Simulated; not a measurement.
**4 guesses for AlB3P4 and where they end**

Computed with an electronic-structure code, DFT PBE, scalar-relativistic, plane waves, PAW. Settings: cutoff 420 eV, Γ-centred meshes spaced at most about 0.3 Å⁻¹, and about 0.25 Å⁻¹ or finer for metals (2π included), Gaussian smearing. No spin polarisation in the final relaxations.

Each guess was relaxed in cell and atoms at zero pressure, within the symmetry of its start. These are static total energies at zero pressure. Coordination counts P atoms around Al and B (those within 1.25 times the shortest such distance or 1.15 times the sum of covalent radii). For orderings, «n of Z unlike» gives the unlike atoms among the Z nearest shared sites at the start, averaged over those sites.

```csv
guess,made from,start group,V start (Å³/atom),end group,V end (Å³/atom),coordination at the end,gap on mesh (eV),E over the lowest end (meV/atom)
1,"Al/B on zinc blende sites, 6.0 of 12 unlike",I-42m,14.9,I-42m,13.8,"Al 4, B 4",0.92,21
2,"Al/B on zinc blende sites, 6.0 of 12 unlike",P-43m,14.9,P-43m,14.0,"Al 4, B 4",0.96,83
3,"Al/B on wurtzite sites, 3.0 of 12 unlike",P3m1,14.9,?,?,?,?,?
4,"Al/B on zinc blende sites, 4.0 of 12 unlike",P-4m2,14.9,P-4m2,13.8,"Al 4, B 4",0.52,0
```

Guess 3 as it starts:

Space group P3m1 (No. 156). a = 3.471 Å, b = 3.471 Å, c = 11.395 Å, α = 90.00°, β = 90.00°, γ = 120.00°
```csv
atom,site,symmetry,x,y,z
Al,1b,3m.,0.3333,0.6667,0.5000
B,1b,3m.,0.3333,0.6667,0.0000
B,1c,3m.,0.6667,0.3333,0.2500
B,1c,3m.,0.6667,0.3333,0.7500
P,1b,3m.,0.3333,0.6667,0.1875
P,1b,3m.,0.3333,0.6667,0.6875
P,1c,3m.,0.6667,0.3333,0.4375
P,1c,3m.,0.6667,0.3333,0.9375
```

Question: Predict the end of this guess and its energy over the lowest end.

Answer: It ends in Al and B ordered on wurtzite sites, space group P3m1 (No. 156), with a = 3.337 Å, c = 11.406 Å, 13.8 Å³/atom and no gap; its coordination is Al 4, B 4. It lies 50 meV/atom over the lowest end, above guess 1 and below guess 2. Counting P atoms around Al and B, this end and the lowest (guess 4) both have Al 4, B 4.

```cif
data_structure
_symmetry_space_group_name_H-M 'P3m1'
_symmetry_Int_Tables_number 156
_cell_length_a 3.3375
_cell_length_b 3.3375
_cell_length_c 11.4063
_cell_angle_alpha 90.000
_cell_angle_beta 90.000
_cell_angle_gamma 120.000
_cell_volume 110.03
loop_
_atom_site_label
_atom_site_type_symbol
_atom_site_symmetry_multiplicity
_atom_site_Wyckoff_symbol
_atom_site_fract_x
_atom_site_fract_y
_atom_site_fract_z
_atom_site_occupancy
Al1 Al 1 b 0.33333 0.66667 0.50437 1
B1 B 1 b 0.33333 0.66667 0.00183 1
B2 B 1 c 0.66667 0.33333 0.23244 1
B3 B 1 c 0.66667 0.33333 0.76990 1
P1 P 1 b 0.33333 0.66667 0.17682 1
P2 P 1 b 0.33333 0.66667 0.71374 1
P3 P 1 c 0.66667 0.33333 0.40571 1
P4 P 1 c 0.66667 0.33333 0.94519 1
```

Energies over the elements count from the elements' standard structures at the same level, with no fitted energy shifts. The references include black phosphorus.

Question: Is the lowest end bound against the elements?

Answer: Yes: its formation energy is −0.305 eV/atom. A negative formation energy is needed for stability but isn't enough: competing phases decide.

Kohn–Sham gaps at this level usually fall short of measured ones. The zero gap of P3m1 may come from the functional, which often closes small gaps, or the cell may be a true semimetal. The reference form of P is held partly by dispersion forces, which this level lacks. Cells relaxed within their symmetry can be saddle points. A lower structure may well exist outside this small set. Some structure types and database cells were kept out of the candidates from the start, so a known form may be missing.

Run times: 4 of the runs behind this (PBE cell relaxation; inputs of 8 atoms) took 23 to 96 s of wall time each, on one thread of Intel Xeon at 2.7 GHz. Launch command: `dft run input.yaml --threads 1 --pin off --max-ram 2560MiB --backend cpu --events-out ev --progress --plain --runs-dir out`. The hosts were shared, so the times are rough. The program was a development build.
